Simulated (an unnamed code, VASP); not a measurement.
# Cross-check of SiGe2 between VASP and the unnamed code, part 2 of 2

One calculation is typed for both programs; each brings its own data sets. How far apart do they land? The cell is generated by rule, not measured, and may not be a known phase. The cell is taken from a series of runs on this material, whose earlier steps may have relaxed, scaled, displaced or heated it; both programs get it as it stands.

VASP 6.6.1 and the unnamed code.

So far. Step 2 (VASP: single point, r2SCAN): The run ends at a pressure of -3.30 GPa, with forces up to 1.5 eV/Å.

The structure was built from a prototype and need not be the compound's stable phase.

### 3. The unnamed code: single point, r2SCAN

Level of this step: the unnamed code beside VASP: Kohn-Sham DFT, plane waves, r2SCAN (unnamed code).

The unnamed code runs on its default PAW (the set named soft_2) files.

The same cell, functional, mesh and smearing now go to the unnamed code, which takes its cutoff from its data sets.

The input, input.yaml:

```yaml
crystal:
  lattice:
    - [5.2880224348, 5.2880224348, 0.0]
    - [5.2880224348, 0.0, 5.2880224348]
    - [5.2880224348, 0.0, -5.2880224348]
  atoms:
    - { symbol: Si, position: [0.0751303915, 0.4624348042, 0.4624348042] }
    - { symbol: Si, position: [-0.0751303915, 0.0375651958, 1.0375651958] }
    - { symbol: Si, position: [0.4248696085, 0.2875651958, 0.7875651958] }
    - { symbol: Si, position: [0.5751303915, 0.7124348042, 0.2124348042] }
    - { symbol: Ge, position: [0.325680385, 0.0273829265, 0.8371598075] }
    - { symbol: Ge, position: [0.174319615, 0.7226170735, 0.4128401925] }
    - { symbol: Ge, position: [0.825680385, 0.0871598075, 0.7773829265] }
    - { symbol: Ge, position: [0.674319615, 0.6628401925, 0.4726170735] }
    - { symbol: Ge, position: [0.325680385, 0.6469366884, 0.8371598075] }
    - { symbol: Ge, position: [0.174319615, 0.1030633116, 0.4128401925] }
    - { symbol: Ge, position: [0.825680385, 0.0871598075, 0.3969366884] }
    - { symbol: Ge, position: [0.674319615, 0.6628401925, 0.8530633116] }
kpoints:
  mp_grid: { grid: [8, 8, 8] }
hamiltonian:
  xc: r2scan
scf:
  occupations: { method: methfessel_paxton, width: 0.2 }
output:
  forces: true
  stress: true
  eigenvalues: true
```

On the command line:

```bash
dft run input.yaml --threads 8 --pin off --max-ram 14336MiB --backend cpu --events-out ev --progress --plain --runs-dir out
```

Numbers of over 12 decimals in the logs are rounded to 6 here.

The log of the run:

```text
Engine: dft, aarch64-unknown-linux-gnu
Pseudopotentials: kind: paw
Pseudopotential: Si, paw, valence charge 4, recommended cutoff 500 eV (meta_gga), Si.paw
Pseudopotential: Ge, paw, valence charge 14, recommended cutoff 500 eV (meta_gga), Ge.paw
Functional definition: r2SCAN
  parameter k0 = 0.174
  parameter k1 = 0.065
  parameter a1 = 4.9479
  exchange = r2scan_x(k0 = k0, k1 = k1, a1 = a1)
  correlation = r2scan_c
Crystal: 12 atoms, lattice volume = 295.740 Å³
Basis set: ecut = 500 eV, 7583 PW (Γ), exchange–correlation on 240×240×240 points (64 copies of the dense FFT grid, shifted against one another)
Bands: 77, of which v1, the nominal top of the filled ones, is band 64 counted from 1 (63 counted from 0)
Symmetry: 16 space group operations
Space group: I41/amd (ITA 141), of the structure as read, at distance tolerance 6.7e-5 Å
k-points: 59 of 512
Non-local potential: Si, projectors of the file, l = 0: 2, l = 1: 2, l = 2: 2
Non-local potential: Ge, projectors of the file, l = 0: 2, l = 1: 2, l = 2: 3, l = 3: 1
PAW form: soft (Blöchl's): semilocal exchange-correlation on the pseudo side does not see the compensation charge
PAW frozen core: Si, regenerated for the run's functional (the file was generated under x = pbe(κ = 0.804, μ = 0.219515), c = pbe(β = 0.066725))
PAW frozen core: Ge, regenerated for the run's functional (the file was generated under x = pbe(κ = 0.804, μ = 0.219515), c = pbe(β = 0.066725))
PAW one-centre angular grid: Si, 302 points (default); XC on 160 Gauss nodes
PAW one-centre angular grid: Ge, 590 points (default); XC on 160 Gauss nodes
Initial density: superposition of atomic densities (neutral atoms: chi_scale 0, normalization atom), corrected by the library's trained network
Initial wavefunctions: pseudopotential atomic-orbital guess
Functional: x = r2scan, c = r2scan; τ floored in thin density (d = 2e-4 eV/Å³)
SCF iter   1: F=—  HF=-36972.481508 eV  |F-HF|=—  |Δ(HF+E_count)|=         —  Δρ=7.39e-3  dr2=2.77e-1  dr2_τ=2.24e-2  ethr=1.77e-3  ⟨swp⟩=6.0  Hψ=16814  notcnv=0
preconditioner: auto → LDOS  [metal: Δε(μ)=0.017 eV  Ē_g=7.773 eV  σ=0.200 eV  W_gap=0.07  n_scr=58 (ndim 8)  ℏωp=15.0 eV  f_vac=0.038  D(μ)=2.95/eV (n_scr^D=14)  β→1.0]
SCF iter   2: F=—  HF=-36972.571539 eV  |F-HF|=—  |Δ(HF+E_count)|=   9.00e-2  S|Δr|=    0.00e0  Δρ=5.41e-3  dr2=2.05e-1  dr2_τ=1.10e-3  ethr=2.16e-4  ⟨swp⟩=2.1  Hψ=9572  notcnv=0  defer=227
SCF iter   3: F=—  HF=-36972.480368 eV  |F-HF|=—  |Δ(HF+E_count)|=   9.12e-2  S|Δr|=    0.00e0  Δρ=9.10e-4  dr2=2.43e-3  dr2_τ=3.98e-5  ethr=1.60e-4  ⟨swp⟩=2.0  Hψ=8193  notcnv=0  defer=227
SCF iter   4: F=—  HF=-36972.480442 eV  |F-HF|=—  |Δ(HF+E_count)|=   7.41e-5  S|Δr|=    0.00e0  Δρ=1.64e-4  dr2=1.06e-4  dr2_τ=1.93e-6  ethr=1.90e-6  ⟨swp⟩=3.0  Hψ=8851  notcnv=0  defer=227
SCF iter   5: F=—  HF=-36972.480450 eV  |F-HF|=—  |Δ(HF+E_count)|=   8.36e-6  S|Δr|=    0.00e0  Δρ=5.81e-5  dr2=1.54e-5  dr2_τ=3.17e-7  ethr=8.28e-8  ⟨swp⟩=2.0  Hψ=8121  notcnv=0  defer=227
SCF iter   6: F=—  HF=-36972.480426 eV  |F-HF|=—  |Δ(HF+E_count)|=   2.40e-5  S|Δr|=    0.00e0  Δρ=1.55e-5  dr2=5.53e-7  dr2_τ=1.09e-8  ethr=1.21e-8  ⟨swp⟩=2.0  Hψ=8335  notcnv=0  defer=50
SCF iter   7: F=-36972.480427 eV  HF=-36972.480427 eV  |F-HF|=2.27e-9  |Δ(HF+E_count)|=   1.10e-6  S|Δr|=    0.00e0  Δρ=3.63e-6  dr2=4.24e-8  dr2_τ=8.93e-10  ethr=7.81e-11  ⟨swp⟩=11.0  Hψ=20515  notcnv=0
SCF 1 converged in 7 iterations: F = -36972.480427 eV  dr2 = 4.24e-8
  greatest PAW one-centre occupation: 0.998 electrons in one spin orbital (limit 2), on the Ge atom at site 5 (counted from 0), in its partial waves of l = 2
SCF converged after 7 iterations
Stability not checked: this state was not tested for a lower state beside it, because cold or Methfessel-Paxton smearing, or corrected tetrahedra, fill the levels in a way that the test cannot read (fill_not_monotonic; see scf.lower_state_search)
Free energy (F): -36972.480427 eV
Harris-Foulkes:  -36972.480427 eV  (|F-HF|=2.27e-9)
Internal energy: -36972.478966 eV  (E = F + TS)
E sigma→0 (E₀):  -36972.480062 eV
Entropy (-TS):   -0.001462 eV (-0.122 meV/atom)
Fermi energy:    6.498437 eV
--- Per-component energies (eV) ---
  E_band       = -1466.894290
  E_kinetic    = 1030.818569
  E_local      = -22893.188123  (includes V_loc(G=0)·N_el)
  E_nonlocal   = 3444.065733
  E_hartree    = 10114.573707
  E_xc         = -749.666893
  E_vxc        = -730.877367  (∫ρ·V_xc dr)
  E_paw        = -18334.681805  (= ΣΔE_a)
  E_vpaw       = -2585.952520  (= ΣTr[D̂ρ^β])
  E_aug_tail   = 0.000128  (compensation charges beyond the density's cutoff)
  E_vtau       = 39.073890  (kinetic-family band-sum trace: ∫τ·v_τ [+ j·A + Jᵃ·Aᵃ] dr)
  E_ewald      = -9575.408424
  E_core_change = -8.991858  (= ΣΔE_core)
  E_smearing   = -0.001462  (= −TS)
  E_closure    = 0.000000  (closes the sum)
  Σ components = -36972.480427   (vs F -36972.480427, Δ=0.00e0)
--- Forces (eV/Å), atoms counted from 1 ---
  atom   1  Si     0.00000000    -1.46513310     0.00000000
  atom   2  Si     0.00000000     1.46513310    -0.00000000
  atom   3  Si     0.00000000     1.46513310     0.00000000
  atom   4  Si     0.00000000    -1.46513310     0.00000000
  atom   5  Ge    -0.33429357     0.19445964    -0.33429357
  atom   6  Ge     0.33429357    -0.19445964     0.33429357
  atom   7  Ge    -0.33429357     0.19445964     0.33429357
  atom   8  Ge     0.33429357    -0.19445964    -0.33429357
  atom   9  Ge     0.33429357     0.19445964     0.33429357
  atom  10  Ge    -0.33429357    -0.19445964    -0.33429357
  atom  11  Ge     0.33429357     0.19445964    -0.33429357
  atom  12  Ge    -0.33429357    -0.19445964     0.33429357
  max |Σ_I F_I| component: 1.94e-16 eV/Å
--- Stress (GPa, compression-positive) ---
        0.436680      -0.000000       0.000000
       -0.000000     -10.356713       0.000000
        0.000000       0.000000       0.436680
  P = ⅓ Tr σ = -3.1611 GPa (-31.611 kbar)
--- Band table (eV; the first three rows and the last of 59) ---
  k-point 0: bands = [... 60 lower, 5.8315, 6.0474, 6.0474, 6.5657, 6.9180, 7.5510, 7.7440, 7.8465, ... 9 higher]
  k-point 1: bands = [... 60 lower, 5.5321, 5.6785, 6.0039, 6.9731, 7.1646, 7.4171, 7.7459, 7.8836, ... 9 higher]
  k-point 2: bands = [... 60 lower, 5.3022, 5.3867, 5.8803, 7.0167, 7.1343, 7.3986, 7.4396, 7.6906, ... 9 higher]
  k-point 58: bands = [... 60 lower, 4.9497, 4.9497, 5.3269, 5.3269, 6.3865, 6.3865, 6.5850, 6.5850, ... 9 higher]
```

Run time: 42 s. Hardware: 8 threads of Arm Neoverse N1, shared host; peak memory 3.1 GiB.

Reading the cycles: dr2 is the Hartree energy of the density residual (eV), the measure of convergence; HF is the Harris–Foulkes estimate of the energy, which meets the free energy F at convergence.

The run ends at a pressure of -3.16 GPa, with forces up to 1.5 eV/Å.

### 4. Differences

Known differences besides the potentials themselves: VASP keeps PBE cores, the unnamed code makes them for the functional; the cutoff is 500 eV in the unnamed code and 550 eV in VASP. Total energies have different zeros and are not compared.

Both answers:

```csv
quantity,unnamed code,VASP,difference
pressure (GPa),-3.16,-3.30,+0.14
```

Forces on 10 of the 12 atoms, those with the largest forces and the largest differences (eV/Å; atoms numbered as in POSCAR):

```csv
atom,"unnamed code x, y, z","VASP x, y, z"
Si1,"0.000, -1.465, 0.000","0.000, -1.466, 0.000"
Si2,"0.000, 1.465, 0.000","0.000, 1.466, 0.000"
Si3,"0.000, 1.465, 0.000","0.000, 1.466, 0.000"
Si4,"0.000, -1.465, 0.000","0.000, -1.466, 0.000"
Ge5,"-0.334, 0.194, -0.334","-0.341, 0.191, -0.341"
Ge6,"0.334, -0.194, 0.334","0.341, -0.191, 0.341"
Ge7,"-0.334, 0.194, 0.334","-0.341, 0.191, 0.341"
Ge9,"0.334, 0.194, 0.334","0.341, 0.191, 0.341"
Ge10,"-0.334, -0.194, -0.334","-0.341, -0.191, -0.341"
Ge12,"-0.334, -0.194, 0.334","-0.341, -0.191, 0.341"
```

The forces differ by 4.5 meV/Å r.m.s., which is 0.8 % of the r.m.s. force of 0.546 eV/Å (both taken over all components). VASP's last cycles still show a density residual of 4e-03, so its state may not be settled.

### 5. Outcome

```yaml
r_m_s_force_difference_single_point_r2scan: 0.83 % of the r.m.s. force
```

What this shows: The r.m.s. force difference is 0.83 % of the r.m.s. force (single point, r2SCAN), within the 3 % picked in this series as the mark of a large difference. Such differences can come from data sets, numerical settings and the points named under the comparisons, not from the functional's error against experiment.

[Lines on the potential files, build, host, timing and source positions are cut from VASP's logs without a mark.]

[Logs are printed without paths, hosts, clocks, repeated set-up lines and the standing remarks that a program may print on its own settings, such as how far it seeks lower states.]

[Hosts, paths, dates, database ids (printed as entryN), source tags and the programs' standing remarks are cut or masked in the printed files.]

[VASP runs that did not converge can be left out without a line of their own.]
